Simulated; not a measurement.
Input, command and steps of a relaxation.

```yaml
crystal:
  lattice:
    - [21.5, 0.0, 0.0]
    - [0.0, 22.0, 0.0]
    - [0.0, 0.0, 4.6383534383]
  atoms:
    - { symbol: Cd, position: [0.7799396156, 0.5581506612, 0.5] }
    - { symbol: Cd, position: [0.6915009193, 0.7078496058, 1.0] }
    - { symbol: Cd, position: [0.5299153807, 0.7781570655, 0.5] }
    - { symbol: Cd, position: [0.3569031834, 0.7422179804, 1.0] }
    - { symbol: Cd, position: [0.2385491065, 0.6137598595, 0.5] }
    - { symbol: Cd, position: [0.2200603844, 0.4418493388, 1.0] }
    - { symbol: Cd, position: [0.3084990807, 0.2921503942, 0.5] }
    - { symbol: Cd, position: [0.4700846193, 0.2218429345, 1.0] }
    - { symbol: Cd, position: [0.6430968166, 0.2577820196, 0.5] }
    - { symbol: Cd, position: [0.7614508935, 0.3862401405, 1.0] }
    - { symbol: Te, position: [0.7818448468, 0.6226334695, 1.0] }
    - { symbol: Te, position: [0.6542587971, 0.7611117088, 0.5] }
    - { symbol: Te, position: [0.46775113, 0.7998541503, 1.0] }
    - { symbol: Te, position: [0.2935614351, 0.724062498, 0.5] }
    - { symbol: Te, position: [0.1982242554, 0.5626865871, 1.0] }
    - { symbol: Te, position: [0.2181551532, 0.3773665305, 0.5] }
    - { symbol: Te, position: [0.3457412029, 0.2388882912, 1.0] }
    - { symbol: Te, position: [0.53224887, 0.2001458497, 0.5] }
    - { symbol: Te, position: [0.7064385649, 0.275937502, 1.0] }
    - { symbol: Te, position: [0.8017757446, 0.4373134129, 0.5] }
basis:
  ecutwfc: 420
kpoints:
  mp_grid: { grid: [1, 1, 10] }
hamiltonian:
  xc: pbesol
scf:
  occupations: { method: gaussian, width: 0.05 }
output:
  forces: true
  stress: true
  eigenvalues: true
  populations: true
  write_density: true
  write_potential: true
  elf: true
  volumetric_format: npy
relax:
  adjacent_minimum: "off"
  f_tol: 0.02
  max_steps: 45
  cell: { fix: [a, b, alpha, beta, gamma], stress_tol: 0.03 }
```

```bash
dft run input.yaml --threads 4 --pin off --max-ram 11264MiB --backend cpu --events-out ev --progress --plain --runs-dir out
```

All numbers below come from DFT PBEsol, scalar-relativistic, plane waves, PAW.

Of 5 frames 5 are shown, positions in Å and forces in eV/Å; the SCF threshold varies from step to step. Steps run on the plane waves of an earlier cell, with a Pulay correction in the pressure. The basis is chosen afresh for the last frame, the zero of the energies, and at times for earlier ones too; energy and pressure can step there, also at an unchanged geometry. Where two frames share a geometry here, they differ by under 2 meV/atom and 0.3 GPa.

```xyz
20
Lattice="21.5000 0.0000 0.0000 0.0000 22.0000 0.0000 0.0000 0.0000 4.6384" Properties=species:S:1:pos:R:3:forces:R:3 pbc="T T T" step=1 free_energy_over_end_meV_per_atom=14.40 pressure_GPa=0.13
Cd   16.7687   12.2793    2.3192   -0.2080   -0.0309    0.0000
Cd   14.8673   15.5727    4.6384   -0.1500   -0.1480    0.0000
Cd   11.3932   17.1195    2.3192   -0.0342   -0.2075    0.0000
Cd    7.6734   16.3288    4.6384    0.0941   -0.1884    0.0000
Cd    5.1288   13.5027    2.3192    0.1869   -0.0967    0.0000
Cd    4.7313    9.7207    4.6384    0.2080    0.0309    0.0000
Cd    6.6327    6.4273    2.3192    0.1500    0.1480    0.0000
Cd   10.1068    4.8805    4.6384    0.0342    0.2075    0.0000
Cd   13.8266    5.6712    2.3192   -0.0941    0.1884    0.0000
Cd   16.3712    8.4973    4.6384   -0.1869    0.0967    0.0000
Te   16.8097   13.6979    4.6384    0.2668    0.1060    0.0000
Te   14.0666   16.7445    2.3192    0.1535    0.2427    0.0000
Te   10.0566   17.5968    4.6384   -0.0185    0.2866    0.0000
Te    6.3116   15.9294    2.3192   -0.1833    0.2210    0.0000
Te    4.2618   12.3791    4.6384   -0.2784    0.0712    0.0000
Te    4.6903    8.3021    2.3192   -0.2668   -0.1060    0.0000
Te    7.4334    5.2555    4.6384   -0.1535   -0.2427    0.0000
Te   11.4434    4.4032    2.3192    0.0185   -0.2866    0.0000
Te   15.1884    6.0706    4.6384    0.1833   -0.2210    0.0000
Te   17.2382    9.6209    2.3192    0.2784   -0.0712    0.0000
20
Lattice="21.5000 0.0000 0.0000 0.0000 22.0000 0.0000 0.0000 0.0000 4.5594" Properties=species:S:1:pos:R:3:forces:R:3 pbc="T T T" step=2 free_energy_over_end_meV_per_atom=4.74 pressure_GPa=-0.30
Cd   16.6977   12.2429    2.2797    0.1589   -0.0256    0.0000
Cd   14.8309   15.5009    4.5594    0.1434    0.0735    0.0000
Cd   11.4060   17.0406    2.2797    0.0726    0.1434    0.0000
Cd    7.7303   16.2721    4.5594   -0.0252    0.1591    0.0000
Cd    5.2079   13.4904    2.2797   -0.1142    0.1134    0.0000
Cd    4.8023    9.7571    4.5594   -0.1589    0.0256    0.0000
Cd    6.6691    6.4991    2.2797   -0.1434   -0.0735    0.0000
Cd   10.0940    4.9594    4.5594   -0.0726   -0.1434    0.0000
Cd   13.7697    5.7279    2.2797    0.0252   -0.1591    0.0000
Cd   16.2921    8.5096    4.5594    0.1142   -0.1134    0.0000
Te   16.9815   13.7794    4.5594   -0.2341   -0.0484    0.0000
Te   14.1576   16.9112    2.2797   -0.1604   -0.1774    0.0000
Te   10.0322   17.7854    4.5594   -0.0260   -0.2377    0.0000
Te    6.1811   16.0675    2.2797    0.1189   -0.2075    0.0000
Te    4.0749   12.4141    4.5594    0.2182   -0.0981    0.0000
Te    4.5185    8.2206    2.2797    0.2341    0.0484    0.0000
Te    7.3424    5.0888    4.5594    0.1604    0.1774    0.0000
Te   11.4678    4.2146    2.2797    0.0260    0.2377    0.0000
Te   15.3189    5.9325    4.5594   -0.1189    0.2075    0.0000
Te   17.4251    9.5859    2.2797   -0.2182    0.0981    0.0000
20
Lattice="21.5000 0.0000 0.0000 0.0000 22.0000 0.0000 0.0000 0.0000 4.5365" Properties=species:S:1:pos:R:3:forces:R:3 pbc="T T T" step=3 free_energy_over_end_meV_per_atom=0.02 pressure_GPa=0.03
Cd   16.7347   12.2402    2.2683   -0.0211   -0.0184    0.0000
Cd   14.8624   15.5205    4.5365   -0.0064   -0.0274    0.0000
Cd   11.4199   17.0749    2.2683    0.0111   -0.0258    0.0000
Cd    7.7214   16.3081    4.5365    0.0241   -0.0145    0.0000
Cd    5.1795   13.5142    2.2683    0.0281    0.0026    0.0000
Cd    4.7653    9.7598    4.5365    0.0211    0.0184    0.0000
Cd    6.6376    6.4795    2.2683    0.0064    0.0274    0.0000
Cd   10.0801    4.9251    4.5365   -0.0111    0.0258    0.0000
Cd   13.7786    5.6919    2.2683   -0.0241    0.0145    0.0000
Cd   16.3205    8.4858    4.5365   -0.0281   -0.0026    0.0000
Te   16.9297   13.7546    4.5365    0.0264    0.0252    0.0000
Te   14.1303   16.8606    2.2683    0.0062    0.0359    0.0000
Te   10.0398   17.7284    4.5365   -0.0159    0.0329    0.0000
Te    6.2207   16.0258    2.2683   -0.0322    0.0170    0.0000
Te    4.1313   12.4038    4.5365   -0.0362   -0.0051    0.0000
Te    4.5703    8.2454    2.2683   -0.0264   -0.0252    0.0000
Te    7.3697    5.1394    4.5365   -0.0062   -0.0359    0.0000
Te   11.4602    4.2716    2.2683    0.0159   -0.0329    0.0000
Te   15.2793    5.9742    4.5365    0.0322   -0.0170    0.0000
Te   17.3687    9.5962    2.2683    0.0362    0.0051    0.0000
20
Lattice="21.5000 0.0000 0.0000 0.0000 22.0000 0.0000 0.0000 0.0000 4.5271" Properties=species:S:1:pos:R:3:forces:R:3 pbc="T T T" step=4 free_energy_over_end_meV_per_atom=-0.15 pressure_GPa=0.00
Cd   16.7374   12.2357    2.2635   -0.0018   -0.0047    0.0000
Cd   14.8672   15.5184    4.5271    0.0013   -0.0048    0.0000
Cd   11.4249   17.0760    2.2635    0.0039   -0.0031    0.0000
Cd    7.7248   16.3119    4.5271    0.0050   -0.0002    0.0000
Cd    5.1799   13.5194    2.2635    0.0042    0.0028    0.0000
Cd    4.7626    9.7643    4.5271    0.0018    0.0047    0.0000
Cd    6.6328    6.4816    2.2635   -0.0013    0.0048    0.0000
Cd   10.0751    4.9240    4.5271   -0.0039    0.0031    0.0000
Cd   13.7752    5.6881    2.2635   -0.0050    0.0002    0.0000
Cd   16.3201    8.4806    4.5271   -0.0042   -0.0028    0.0000
Te   16.9448   13.7621    4.5271    0.0007    0.0046    0.0000
Te   14.1380   16.8754    2.2635   -0.0020    0.0040    0.0000
Te   10.0373   17.7450    4.5271   -0.0041    0.0021    0.0000
Te    6.2090   16.0377    2.2635   -0.0045   -0.0007    0.0000
Te    4.1147   12.4065    4.5271   -0.0033   -0.0032    0.0000
Te    4.5552    8.2379    2.2635   -0.0007   -0.0046    0.0000
Te    7.3620    5.1246    4.5271    0.0020   -0.0040    0.0000
Te   11.4627    4.2550    2.2635    0.0041   -0.0021    0.0000
Te   15.2910    5.9623    4.5271    0.0045    0.0007    0.0000
Te   17.3853    9.5935    2.2635    0.0033    0.0032    0.0000
20
Lattice="21.5000 0.0000 0.0000 0.0000 22.0000 0.0000 0.0000 0.0000 4.5271" Properties=species:S:1:pos:R:3:forces:R:3 pbc="T T T" step=5 free_energy_over_end_meV_per_atom=0.00 pressure_GPa=0.00
Cd   16.7374   12.2357    2.2635   -0.0017   -0.0047    0.0000
Cd   14.8672   15.5184    4.5271    0.0013   -0.0049    0.0000
Cd   11.4249   17.0760    2.2635    0.0039   -0.0031    0.0000
Cd    7.7248   16.3119    4.5271    0.0051   -0.0002    0.0000
Cd    5.1799   13.5194    2.2635    0.0042    0.0028    0.0000
Cd    4.7626    9.7643    4.5271    0.0017    0.0047    0.0000
Cd    6.6328    6.4816    2.2635   -0.0013    0.0049    0.0000
Cd   10.0751    4.9240    4.5271   -0.0039    0.0031    0.0000
Cd   13.7752    5.6881    2.2635   -0.0051    0.0002    0.0000
Cd   16.3201    8.4806    4.5271   -0.0042   -0.0028    0.0000
Te   16.9448   13.7621    4.5271    0.0007    0.0046    0.0000
Te   14.1380   16.8754    2.2635   -0.0021    0.0041    0.0000
Te   10.0373   17.7450    4.5271   -0.0042    0.0022    0.0000
Te    6.2090   16.0377    2.2635   -0.0045   -0.0007    0.0000
Te    4.1147   12.4065    4.5271   -0.0033   -0.0032    0.0000
Te    4.5552    8.2379    2.2635   -0.0007   -0.0046    0.0000
Te    7.3620    5.1246    4.5271    0.0021   -0.0041    0.0000
Te   11.4627    4.2550    2.2635    0.0042   -0.0022    0.0000
Te   15.2910    5.9623    4.5271    0.0045    0.0007    0.0000
Te   17.3853    9.5935    2.2635    0.0033    0.0032    0.0000
```

The run took 12 min on 4 threads of Arm Neoverse N1, with other jobs on the host, peak memory 8.2 GiB.